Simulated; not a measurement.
## NiO, settings compared

Run with:

```bash
dft run input.yaml --threads 1 --pin off --max-ram 2560MiB --backend cpu --events-out ev --progress --plain --runs-dir out
```

Input:

```yaml
crystal:
  lattice:
    - [2.06286934, 2.06286934, 0.0]
    - [-2.06286934, 2.06286934, 0.0]
    - [0.0, 0.0, 4.12573868]
  atoms:
    - { symbol: Ni, position: [0.0, 0.0, 0.0], spin: 1.7 }
    - { symbol: Ni, position: [0.5, 0.5, 0.5], spin: 1.7 }
    - { symbol: O, position: [0.0, 0.0, 0.5], spin: 0.3 }
    - { symbol: O, position: [0.5, 0.5, 0.0], spin: 0.3 }
kpoints:
  mp_grid: { grid: [6, 6, 4], shift: [0, 0, 0] }
magnetization:
  spin_polarized: true
scf:
  occupations: { method: fermi_dirac, width: 0.0298 }
hamiltonian:
  pseudopotentials: { kind: paw }
  xc: r2scan
basis:
  ecutwfc: 500
output:
  forces: true
  stress: true
  eigenvalues: true
```

Origin of the cell: a known structure type with other elements, at an estimated volume, so it need not be a known compound.

Output of this run (shortened):

```
Pseudopotentials: kind: paw
Pseudopotential: Ni, paw, valence charge 18, recommended cutoff 500 eV (meta_gga), Ni.paw
Pseudopotential: O, paw, valence charge 6, recommended cutoff 500 eV (meta_gga), O.paw
Functional definition: r2SCAN
  exchange = r2scan_x(k0 = k0, k1 = k1, a1 = a1)
  correlation = r2scan_c
Crystal: 4 atoms, lattice volume = 35.114 Å³
Basis set: ecut = 500 eV, 903 PW (Γ), exchange–correlation on 96×96×128 points (64 copies of the dense FFT grid, shifted against one another)
Bands: 32, of which v1, the nominal top of the filled ones, is band 24 counted from 1 (23 counted from 0)
Symmetry: 32 space group operations
Space group: Fm-3m (ITA 225), of the structure as read, at distance tolerance 3.3e-5 Å
[… 9 lines left out …]
Initial density: superposition of atomic densities (chi_scale 0.1, normalization cell, long waves kept (reshape's long-wave potential 0.00 eV rms))
Starting moments: Σ|m| = 4 μB on 4 of 4 sites
Functional: x = r2scan, c = r2scan; τ floored in thin density (d = 2e-4 eV/Å³)
SCF iter   1: F=—  HF=-12821.447109 eV  Δρ=1.77e-1  dr2=1.73e1  dr2_τ=4.17e-2  dr2_m=7.86e-1  M=2.897 μB ∫|m|=2.899 μB
SCF iter   2: F=—  HF=-12821.925745 eV  Δρ=7.02e-2  dr2=3.29e0  dr2_τ=4.01e-2  dr2_m=1.75e-1  M=3.228 μB ∫|m|=3.261 μB  defer=155  κ⁻¹=1.0e0(r=1)
SCF iter   3: F=—  HF=-12823.924956 eV  Δρ=4.13e-2  dr2=4.92e-1  dr2_τ=6.44e-3  dr2_m=1.60e-1  M=3.487 μB ∫|m|=3.533 μB  defer=153  κ⁻¹=3.8e-2(r=2)
SCF iter   4: F=—  HF=-12825.529026 eV  Δρ=2.30e-2  dr2=2.48e-1  dr2_τ=3.39e-3  dr2_m=3.19e-2  M=3.780 μB ∫|m|=3.810 μB  defer=153  κ⁻¹=5.1e-3(r=3)
SCF iter   5: F=—  HF=-12826.241276 eV  Δρ=1.93e-2  dr2=1.76e-1  dr2_τ=1.72e-3  dr2_m=2.61e-2  M=3.992 μB ∫|m|=4.025 μB  defer=156
[… 7 lines left out …]
SCF iter  13: F=—  HF=-12826.823111 eV  Δρ=1.07e-4  dr2=4.28e-6  dr2_τ=8.27e-8  dr2_m=1.55e-8  M=4.000 μB ∫|m|=4.032 μB  defer=207  κ⁻¹=5.5e-6(r=8)
SCF iter  14: F=—  HF=-12826.823157 eV  Δρ=4.08e-5  dr2=9.24e-7  dr2_τ=1.32e-8  dr2_m=2.60e-8  M=4.000 μB ∫|m|=4.032 μB  defer=207  κ⁻¹=2.3e-6(r=8)
SCF iter  15: F=—  HF=-12826.823155 eV  Δρ=4.05e-5  dr2=4.76e-7  dr2_τ=7.80e-9  dr2_m=5.03e-8  M=4.000 μB ∫|m|=4.032 μB  defer=207  κ⁻¹=1.4e-6(r=8)
SCF iter  16: F=—  HF=-12826.823157 eV  Δρ=8.32e-6  dr2=1.71e-8  dr2_τ=9.53e-10  dr2_m=3.77e-9  M=4.000 μB ∫|m|=4.032 μB  defer=207  κ⁻¹=2.2e-6(r=8)
SCF iter  17: F=-12826.823157 eV  HF=-12826.823157 eV  Δρ=6.64e-6  dr2=1.69e-8  dr2_τ=2.29e-10  dr2_m=4.69e-10  M=4.000 μB ∫|m|=4.032 μB
SCF 1 converged in 17 iterations: F = -12826.823157 eV  dr2 = 1.69e-8
this state was not tested for a lower state beside it, because the mixer in use, unlike msr1, does not test its closes by its own steps (another_mixer; see scf.mixing.algorithm and scf.lower_state_search)
SCF converged after 17 iterations
Magnetization: 4.0000 μB (26.0000 up, 22.0000 down)
Absolute magnetization: 4.0282 μB (∫|ρ↑−ρ↓|, with the PAW one-centre terms)
Spin contamination: 0.0050 ħ² per cell (⟨S²⟩ above its minimum at these occupations)
Per-site moments (μB) at R_I (Å): [(1.661884, 0.850934), (1.661884, 0.850934), (0.289163, 0.850934), (0.289163, 0.850934)]
Free energy (F): -12826.823157 eV
Harris-Foulkes:  -12826.823157 eV  (|F-HF|=6.58e-8)
Internal energy: -12826.823157 eV  (E = F + TS)
E sigma→0 (E₀):  -12826.823157 eV
Entropy (-TS):   -0.000000 eV (-0.000 meV/atom)
Fermi energy:    15.261445 eV
--- Per-component energies (eV) ---
  E_band       = -689.484025
  E_kinetic    = 906.099238
  E_local      = -7876.293458  (includes V_loc(G=0)·N_el)
  E_nonlocal   = 1393.756922
  E_hartree    = 3250.029326
  E_xc         = -300.769790
  E_vxc        = -437.476862  (∫ρ·V_xc dr)
  E_paw        = -3616.704811  (= ΣΔE_a)
  E_vpaw       = -1204.467105  (= ΣTr[D̂ρ^β])
  E_aug_tail   = 0.002067  (compensation charges beyond the density's cutoff)
  E_vtau       = 28.849593  (kinetic-family band-sum trace: ∫τ·v_τ [+ j·A + Jᵃ·Aᵃ] dr)
  E_ewald      = -6582.278632
  E_core_change = -0.664019  (= ΣΔE_core)
[… 3 lines left out …]
--- Forces (eV/Å), atoms counted from 1 ---
  atom   1  Ni    -0.000000    -0.000000     0.000000
  atom   2  Ni    -0.000000    -0.000000    -0.000000
  atom   3  O     -0.000000     0.000000     0.000000
  atom   4  O     -0.000000    -0.000000     0.000000
  max |Σ_I F_I| component: 0.0 eV/Å
--- Stress (GPa, compression-positive) ---
       10.842001      -0.000000       0.000000
        0.000000      10.842001       0.000000
        0.000000       0.000000      10.810286
  P = ⅓ Tr σ = 10.8314 GPa (108.314 kbar)
```

The same input was run again with these changes:

1. `accuracy` default → low
2. `scf.mixing.algorithm` default → msr1; `scf.mixing.beta` default → 0.5; `basis.ecutrho_ratio` default → 6; `scf.n_extra_bands` default → 1
3. `crystal.symmetry` default → { detect: false }; `scf.occupations.width` 0.0298 → 0.005
4. `scf.mixing` default → { algorithm: anderson, beta: 0.001, ndim: 1 }; `scf.max_iter` default → 80

```csv
run,end,SCF iterations,P (GPa),max force component (eV/Å),moment (μB),ΔE(σ→0) (meV/atom)
base,converged,17,10.83,0.000,4.00,0
1,converged,17,10.83,0.000,4.00,0.00
2,input refused,0,–,–,–,–
3,converged,23,10.83,0.000,4.00,0.00
4,converged,44,10.83,0.000,4.00,0.00
```

Energies are compared only where functional, datasets, charge and starting cell are the same.

Caveats of the base run: one start, so the magnetic state may not be the lowest.

The base run took 21 s on 1 thread of Arm Neoverse V1 (shared host), peak memory 0.43 GiB, from the program's own first density.
